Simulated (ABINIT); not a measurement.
# SiO (F-43m) in ABINIT: a series of runs

The runs below take SiO through relaxation of cell and atoms, single point, with PBE.

Everything below comes from runs of ABINIT 10.8.3 (patched build). Logs are shortened: lines on timing, memory, paths and dates and some standing lists are left out, and cuts for length are marked. The log counts tension as positive stress, the text compression.

## Step 1: The crystal as given

It takes space group F-43m (No. 216, cubic). The conventional cell has a = 4.867 Å, b = 4.867 Å, c = 4.867 Å, α = 90.00°, β = 90.00°, γ = 90.00°. Si (site symmetry -43m) has 4 O at 2.11 Å as nearest neighbours. O (site symmetry -43m) has 4 Si at 2.11 Å as nearest neighbours.

The cell was built by a generator and needn't be a form met in nature.

## Step 2: Relaxation of cell and atoms, PBE

run.abi

```
# Pseudopotentials
pp_dirpath "./"
pseudos "14_Si_4_1.9_1.9_pbe_n_v1.0.psp8, 08_O_6_1.2_1.4_pbe_n_v1.0.psp8"

# Structure
acell 3.4416866939 3.4416866939 3.4416866939 Angstrom
rprim
     0.0000000000     0.7071067812     0.7071067812
     0.7071067812     0.0000000000     0.7071067812
     0.7071067812     0.7071067812     0.0000000000
ntypat 2
znucl 14 8
natom 2
typat 1 2
chkprim 0
chksymtnons 0
tolsym 1.0e-6
xred
            3/4            3/4            3/4
            0.0            0.0            0.0

# Plane-wave basis
ecut 40.0
ecutsm 0.5

# k points
kptopt 1
ngkpt 7 7 7
nshiftk 1
shiftk 0.0 0.0 0.0

# Exchange and correlation
ixc 11

# Bands and occupations
nband 9
occopt 3
tsmear 0.05 eV

# SCF cycle
nstep 80
tolvrs 1.0e-12

# Output
iomode 3
prteig 0
prtebands 0
prtwf 0
prtden 0

# Relaxation
ionmov 2
optcell 2
ntime 50
tolmxf 2.0e-5
dilatmx 1.08
```

Potentials or basis: SPMS NC PBE v1.0.

Launch:

```sh
abinit run.abi > log 2>&1
```

run.abo:

```text
.Version 10.8.3 of ABINIT
 Symmetries : space group F-4 3 m (#216); Bravais cF (face-center cubic)
================================================================================
 Values of the parameters that define the memory need of the present run
     intxc =       0    ionmov =       2      iscf =       7    lmnmax =       6
     lnmax =       6     mgfft =      40  mpssoang =       3    mqgrid =    3001
     natom =       2  nloc_mem =       1    nspden =       1   nspinor =       1
    nsppol =       1      nsym =      24    n1xccc =    2501    ntypat =       2
    occopt =       3   xclevel =       2
       mpw =        2975          nfft =       64000          nkpt =          20
================================================================================
================================================================================

--------------------------------------------------------------------------------
------------- Echo of variables that govern the present computation ------------
--------------------------------------------------------------------------------
 -outvars: echo values of preprocessed input variables --------
            acell      6.5038452627E+00  6.5038452627E+00  6.5038452627E+00 Bohr
              amu      2.80855000E+01  1.59994000E+01
          chkprim           0
      chksymtnons           0
          dilatmx      1.08000000E+00
             ecut      4.00000000E+01 Hartree
           ecutsm      5.00000000E-01 Hartree
           ionmov           2
              ixc          11
         kptrlatt        7    0    0      0    7    0      0    0    7
          kptrlen      4.55269168E+01
            natom           2
            nband           9
            ngfft          40      40      40
             nkpt          20
            nstep          80
             nsym          24
            ntime          50
           ntypat           2
           occopt           3
          optcell           2
           prtden           0
        prtebands           0
           prteig           0
            prtwf           0
            rprim      0.0000000000E+00  7.0710678120E-01  7.0710678120E-01
                       7.0710678120E-01  0.0000000000E+00  7.0710678120E-01
                       7.0710678120E-01  7.0710678120E-01  0.0000000000E+00
          spgroup         216
           tolmxf      2.00000000E-05
           tolsym      1.00000000E-06
           tolvrs      1.00000000E-12
           tsmear      1.83746611E-03 Hartree
            typat      1  2
           xangst      3.6504600000E+00  3.6504600000E+00  3.6504600000E+00
                       0.0000000000E+00  0.0000000000E+00  0.0000000000E+00
            xcart      6.8983696336E+00  6.8983696336E+00  6.8983696336E+00
                       0.0000000000E+00  0.0000000000E+00  0.0000000000E+00
             xred      7.5000000000E-01  7.5000000000E-01  7.5000000000E-01
                       0.0000000000E+00  0.0000000000E+00  0.0000000000E+00
            znucl       14.00000    8.00000

================================================================================

 chkinp: Checking input parameters for consistency.

================================================================================
== DATASET  1 ==================================================================

--- !DatasetInfo
iteration_state: {dtset: 1, }
dimensions: {natom: 2, nkpt: 20, mband: 9, nsppol: 1, nspinor: 1, nspden: 1, mpw: 2975, }
cutoff_energies: {ecut:  40.0, pawecutdg:  -1.0, }
electrons: {nelect:   1.00000000E+01, charge:   0.00000000E+00, occopt:   3.00000000E+00, tsmear:   1.83746611E-03, }
meta: {optdriver: 0, ionmov: 2, optcell: 2, iscf: 7, paral_kgb: 0, }
...

 Exchange-correlation functional for the present dataset will be:
  GGA: Perdew-Burke-Ernzerhof functional - ixc=11
  J.P.Perdew, K.Burke, M.Ernzerhof, PRL 77, 3865 (1996)

 Real(R)+Recip(G) space primitive vectors, cartesian coordinates (Bohr,Bohr^-1):
 R(1)=  0.0000000  4.5989131  4.5989131  G(1)= -0.1087213  0.1087213  0.1087213
 R(2)=  4.5989131  0.0000000  4.5989131  G(2)=  0.1087213 -0.1087213  0.1087213
 R(3)=  4.5989131  4.5989131  0.0000000  G(3)=  0.1087213  0.1087213 -0.1087213
 Unit cell volume ucvol=  1.9453404E+02 bohr^3
 Angles (23,13,12)=  6.00000000E+01  6.00000000E+01  6.00000000E+01 degrees

 getcut: wavevector=  0.0000  0.0000  0.0000  ngfft=  40  40  40
         ecut(hartree)=     46.656   => boxcut(ratio)=   2.00019

--- Pseudopotential description ------------------------------------------------
- pspini: atom type   1  psp file is ./14_Si_4_1.9_1.9_pbe_n_v1.0.psp8
  14.00000   4.00000    220721                znucl, zion, pspdat
    8   11    2    4       600   0.00000      pspcod,pspxc,lmax,lloc,mmax,r2well
    5.99000000000000    4.00000000000000    0.00000000000000   rchrg,fchrg,qchrg
     nproj     2     2     2
     extension_switch     1

- pspini: atom type   2  psp file is ./08_O_6_1.2_1.4_pbe_n_v1.0.psp8
   8.00000   6.00000    211017                znucl, zion, pspdat
    8   11    2    4       600   0.00000      pspcod,pspxc,lmax,lloc,mmax,r2well
    5.99000000000000    4.00000000000000    0.00000000000000   rchrg,fchrg,qchrg
     nproj     2     2     1
     extension_switch     1

   1.54470557E+02                                ecore*ucvol(ha*bohr**3)
--------------------------------------------------------------------------------

================================================================================

=== [ionmov= 2] Broyden-Fletcher-Goldfarb-Shanno method (forces)
================================================================================

--- Iteration: ( 1/50) Internal Cycle: (1/1)
--------------------------------------------------------------------------------

---SELF-CONSISTENT-FIELD CONVERGENCE--------------------------------------------

--- !BeginCycle
iteration_state: {dtset: 1, itime: 1, icycle: 1, }
solver: {iscf: 7, nstep: 80, nline: 4, wfoptalg: 0, }
tolerances: {tolvrs: 1.00E-12, }
...
[... 162 lines left out ...]
  0.00000000000000E+00  0.00000000000000E+00  0.00000000000000E+00
 Scale of Primitive Cell (acell) [bohr]
  6.50330135751311E+00  6.50330135751311E+00  6.50330135751311E+00
 Real space primitive translations (rprimd) [bohr]
  0.00000000000000E+00  4.59852848999720E+00  4.59852848999720E+00
  4.59852848999720E+00  0.00000000000000E+00  4.59852848999720E+00
  4.59852848999720E+00  4.59852848999720E+00  0.00000000000000E+00
 Unitary Cell Volume (ucvol) [Bohr^3]=  1.94485236847102E+02
 Angles (23,13,12)= [degrees]
  6.00000000000000E+01  6.00000000000000E+01  6.00000000000000E+01
 Lengths [Bohr]
  6.50330135751311E+00  6.50330135751311E+00  6.50330135751311E+00
 Stress tensor in cartesian coordinates (strten) [Ha/bohr^3]
  2.27187275798641E-06  0.00000000000000E+00  0.00000000000000E+00
  0.00000000000000E+00  2.27187275798815E-06  0.00000000000000E+00
  0.00000000000000E+00  0.00000000000000E+00  2.27187275798554E-06
 Total energy (etotal) [Ha]= -2.06978644035785E+01

 Difference of energy with previous step (new-old):
           Absolute (Ha)=-1.22478E-07
           Relative     =-5.91744E-09

--- Iteration: ( 3/50) Internal Cycle: (1/1)
--------------------------------------------------------------------------------

---SELF-CONSISTENT-FIELD CONVERGENCE--------------------------------------------

--- !BeginCycle
iteration_state: {dtset: 1, itime: 3, icycle: 1, }
solver: {iscf: 7, nstep: 80, nline: 4, wfoptalg: 0, }
tolerances: {tolvrs: 1.00E-12, }
...
[... 65 lines left out ...]
  0.00000000000000E+00  0.00000000000000E+00  0.00000000000000E+00
 Scale of Primitive Cell (acell) [bohr]
  6.50090864089672E+00  6.50090864089672E+00  6.50090864089672E+00
 Real space primitive translations (rprimd) [bohr]
  0.00000000000000E+00  4.59683658385229E+00  4.59683658385229E+00
  4.59683658385229E+00  0.00000000000000E+00  4.59683658385229E+00
  4.59683658385229E+00  4.59683658385229E+00  0.00000000000000E+00
 Unitary Cell Volume (ucvol) [Bohr^3]=  1.94270648821341E+02
 Angles (23,13,12)= [degrees]
  6.00000000000000E+01  6.00000000000000E+01  6.00000000000000E+01
 Lengths [Bohr]
  6.50090864089672E+00  6.50090864089672E+00  6.50090864089672E+00
 Stress tensor in cartesian coordinates (strten) [Ha/bohr^3]
  1.04929204734761E-08  0.00000000000000E+00  0.00000000000000E+00
  0.00000000000000E+00  1.04929204734761E-08  0.00000000000000E+00
  0.00000000000000E+00  0.00000000000000E+00  1.04929204734761E-08
 Total energy (etotal) [Ha]= -2.06978646442153E+01

 Difference of energy with previous step (new-old):
           Absolute (Ha)=-2.40637E-07
           Relative     =-1.16262E-08

 At Broyd/MD step   3, gradients are converged :
  max grad (force/stress) = 1.0493E-06 < tolmxf= 2.0000E-05 ha/bohr (free atoms)

================================================================================

 ----iterations are completed or convergence reached----

 Mean square residual over all n,k,spin=   22.697E-11; max=  40.854E-09
 reduced coordinates (array xred) for    2 atoms
       0.750000000000      0.750000000000      0.750000000000
       0.000000000000      0.000000000000      0.000000000000
 rms dE/dt=  0.0000E+00; max dE/dt=  0.0000E+00; dE/dt below (all hartree)
    1       0.000000000000      0.000000000000      0.000000000000
    2       0.000000000000      0.000000000000      0.000000000000

 cartesian coordinates (angstrom) at end:
    1      3.64881174115435     3.64881174115435     3.64881174115435
    2      0.00000000000000     0.00000000000000     0.00000000000000

 cartesian forces (hartree/bohr) at end:
    1     -0.00000000000000    -0.00000000000000    -0.00000000000000
    2     -0.00000000000000    -0.00000000000000    -0.00000000000000
 frms,max,avg= 0.0000000E+00 0.0000000E+00   0.000E+00  0.000E+00  0.000E+00 h/b

 cartesian forces (eV/Angstrom) at end:
    1     -0.00000000000000    -0.00000000000000    -0.00000000000000
    2     -0.00000000000000    -0.00000000000000    -0.00000000000000
 frms,max,avg= 0.0000000E+00 0.0000000E+00   0.000E+00  0.000E+00  0.000E+00 e/A
 length scales=  6.500908640897  6.500908640897  6.500908640897 bohr
              =  3.440132700591  3.440132700591  3.440132700591 angstroms
 Fermi (or HOMO) energy (hartree) =   0.19588   Average Vxc (hartree)=  -0.36295
 Eigenvalues (hartree) for nkpt=  20  k points:
 kpt#   1, nband=  9, wtk=  0.00292, kpt=  0.0000  0.0000  0.0000 (reduced coord)
  -0.57420   -0.02981   -0.00281   -0.00281   -0.00281    0.32812    0.32812    0.32812
   0.57518
      occupation numbers for kpt#   1
   2.00000    2.00000    2.00000    2.00000    2.00000    0.00000    0.00000    0.00000
   0.00000
 prteigrs : prtvol=0 or 1, do not print more k-points.

--- !EnergyTerms
iteration_state     : {dtset: 1, itime: 3, icycle: 1, }
comment             : Components of total free energy in Hartree
kinetic             :  1.21916590664148E+01
hartree             :  5.72149584798088E+00
xc                  : -5.60012553076062E+00
Ewald energy        : -1.50595822455367E+01
psp_core            :  7.95130700563826E-01
local_psp           : -1.69555679568385E+01
non_local_psp       : -1.79057342056620E+00
internal            : -2.06975635387426E+01
'-kT*entropy'       : -3.01105472785203E-04
total_energy        : -2.06978646442153E+01
total_energy_eV     : -5.63217589300778E+02
band_energy         : -1.25817321227328E+00
...

 Cartesian components of stress tensor (hartree/bohr^3)
  sigma(1 1)=  1.04929205E-08  sigma(3 2)=  0.00000000E+00
  sigma(2 2)=  1.04929205E-08  sigma(3 1)=  0.00000000E+00
  sigma(3 3)=  1.04929205E-08  sigma(2 1)=  0.00000000E+00

-Cartesian components of stress tensor (GPa)         [Pressure= -3.0871E-04 GPa]
- sigma(1 1)=  3.08712379E-04  sigma(3 2)=  0.00000000E+00
- sigma(2 2)=  3.08712379E-04  sigma(3 1)=  0.00000000E+00
- sigma(3 3)=  3.08712379E-04  sigma(2 1)=  0.00000000E+00

== END DATASET(S) ==============================================================
================================================================================

 -outvars: echo values of variables after computation  --------
            acell      6.5009086409E+00  6.5009086409E+00  6.5009086409E+00 Bohr
           etotal     -2.0697864644E+01
            fcart     -0.0000000000E+00 -0.0000000000E+00 -0.0000000000E+00
                      -0.0000000000E+00 -0.0000000000E+00 -0.0000000000E+00
            rprim      0.0000000000E+00  7.0710678119E-01  7.0710678119E-01
                       7.0710678119E-01  0.0000000000E+00  7.0710678119E-01
                       7.0710678119E-01  7.0710678119E-01  0.0000000000E+00
           strten      1.0492920473E-08  1.0492920473E-08  1.0492920473E-08
                       0.0000000000E+00  0.0000000000E+00  0.0000000000E+00
           xangst      3.6488117412E+00  3.6488117412E+00  3.6488117412E+00
                       0.0000000000E+00  0.0000000000E+00  0.0000000000E+00
             xred      7.5000000000E-01  7.5000000000E-01  7.5000000000E-01
                       0.0000000000E+00  0.0000000000E+00  0.0000000000E+00
 Calculation completed.
```

Wall time 46 s (1 thread of Arm Neoverse V1, shared host); peak memory 0.08 GiB.

Results:

* Free energy: -563.2176 eV
* Relaxed volume: 14.39 Å³/atom
* Relaxed cell: a = 3.440 Å, b = 3.440 Å, c = 3.440 Å, α = 60.00°, β = 60.00°, γ = 60.00°
* Space group after relaxing (to 0.05 Å): F-43m (No. 216)
* Energy gained by relaxing: 0.0 meV/atom
* Ionic steps: 3
* Pressure after relaxing: 0.0 GPa
* Band gap on the k mesh: none (metal or under the smearing width)

Final structure:
```
Si O
1.0
     0.00000    2.43254    2.43254
     2.43254    0.00000    2.43254
     2.43254    2.43254    0.00000
Si O
1 1
Direct
  0.75000 0.75000 0.75000
  0.00000 0.00000 0.00000
```

## Step 3: Single point, PBE (cell relaxed)

run.abi

```
# Pseudopotentials
pp_dirpath "./"
pseudos "14_Si_4_1.9_1.9_pbe_n_v1.0.psp8, 08_O_6_1.2_1.4_pbe_n_v1.0.psp8"

# Structure
acell 3*1.0 Angstrom
rprim
     0.0000000000     2.4325411600     2.4325411600
     2.4325411600     0.0000000000     2.4325411600
     2.4325411600     2.4325411600     0.0000000000
ntypat 2
znucl 14 8
natom 2
typat 1 2
xred
     0.7500000000     0.7500000000     0.7500000000
     0.0000000000     0.0000000000     0.0000000000
chkprim 0
chksymtnons 0
tolsym 1.0e-6

# Plane-wave basis
ecut 40.0

# k points
kptopt 1
ngkpt 7 7 7
nshiftk 1
shiftk 0.0 0.0 0.0

# Exchange and correlation
ixc 11

# Bands and occupations
nband 9
occopt 3
tsmear 0.00183747

# SCF cycle
nstep 100
tolvrs 1.0e-10

# Output
iomode 3
prtwf 0
prtden 0
prteig 0
prtebands 0
```

Potentials or basis: SPMS NC PBE v1.0.

Launch:

```sh
abinit run.abi > log 2>&1
```

Wall time 16 s (1 thread of Arm Neoverse V1, shared host); peak memory 0.07 GiB.

Results (log left out):

```yaml
Free_energy: -563.2177 eV
Pressure: -0.1 GPa
Band_gap_on_the_k_mesh: none (metal or under the smearing width)
Valence_electrons_inside_the_program's_atomic_spheres: Si 1.55; O 6.09
```

Levels at points of the mesh, in eV from the Fermi level:
```tsv
k point	band 1	band 2	band 3	band 4	band 5	band 6	band 7	band 8	band 9
(0.00, 0.00, 0.00)	-20.95	-6.14	-5.41	-5.41	-5.41	3.60	3.60	3.60	10.32
```

## Step 4: Single point, PBE (cell strained at random)

run.abi

```
# Pseudopotentials
pp_dirpath "./"
pseudos "Si.upf, O.upf"

# Structure
acell 6.5475099959 6.4579629555 6.562645147
rprim
     0.0032377114     0.7151214933     0.6989926802
     0.7081676616     0.0059483699     0.7060192490
     0.7000810359     0.7140585089     0.0026436864
ntypat 2
znucl 14 8
natom 2
typat 1 2
xcart
     6.8916771638     7.0550940650     6.8650929691
     0.0000000000     0.0000000000     0.0000000000
chkprim 0
chksymtnons 0
tolsym 1.0e-6

# Plane-wave basis
ecut 46.0

# k points
kptopt 1
ngkpt 7 7 7
nshiftk 1
shiftk 0.0 0.0 0.0

# Exchange and correlation
ixc 11

# Bands and occupations
nband 9
occopt 3
tsmear 0.05 eV

# SCF cycle
nstep 100
tolvrs 1.0e-10

# Output
iomode 3
prtwf 0
prteig 0
prtebands 0
enunit 1
prtden 1
prtvha 1
prtvclmb 1
prtpot 1
prtelf 1
```

Potentials or basis: PseudoDojo NC SR PBE v0.5 stringent.

Launch:

```sh
abinit run.abi > log 2>&1
```

Run time: 3.2 min. Hardware: 1 thread of AMD EPYC 7R43 (Zen 3), shared host; peak memory 0.14 GiB.

Results (log left out):

```yaml
Free_energy: -564.7578 eV
Pressure: -0.1 GPa
Largest_force: 0.015 eV/Å
Band_gap_on_the_k_mesh: none (metal or under the smearing width)
Valence_electrons_inside_the_program's_atomic_spheres: Si 1.55; O 6.08
```

Forces on the atoms (eV/Å):
```
Si   0.010  0.000  0.011
O   -0.010  0.000 -0.011
```

Stress tensor (GPa, compression positive):
```
-0.35  0.85  0.00
 0.85  0.47  0.71
 0.00  0.71 -0.46
```

Levels at points of the mesh, in eV from the Fermi level:
```csv
k point,band 2,band 3,band 4,band 5,band 6,band 7,band 8,band 9
"(0.00, 0.00, 0.00)",-6.14,-5.45,-5.36,-5.35,3.51,3.59,3.71,10.31
```

## Step 5: Summary

```csv
task,potentials or basis,cell,cutoff (eV),cell freedom (optcell),optimiser (ionmov),cutoff smearing ecutsm (Ha),force stop (Ha/bohr),gap on the mesh (eV),pressure (GPa)
relaxation of cell and atoms,SPMS NC PBE v1.0,relaxed,1088,2,2,0.5,2e-05,none,0.0
single point,SPMS NC PBE v1.0,cell relaxed,1088,-,-,-,-,none,-0.1
single point,PseudoDojo NC SR PBE v0.5 stringent,cell strained at random,1252,-,-,-,-,none,-0.1
```

Alike in all rows: level PBE; no spin polarisation; k mesh 7 × 7 × 7; smearing fermi-dirac 0.05 eV.

Total energies depend on the potentials used, so only differences within one code and one set of settings carry meaning.
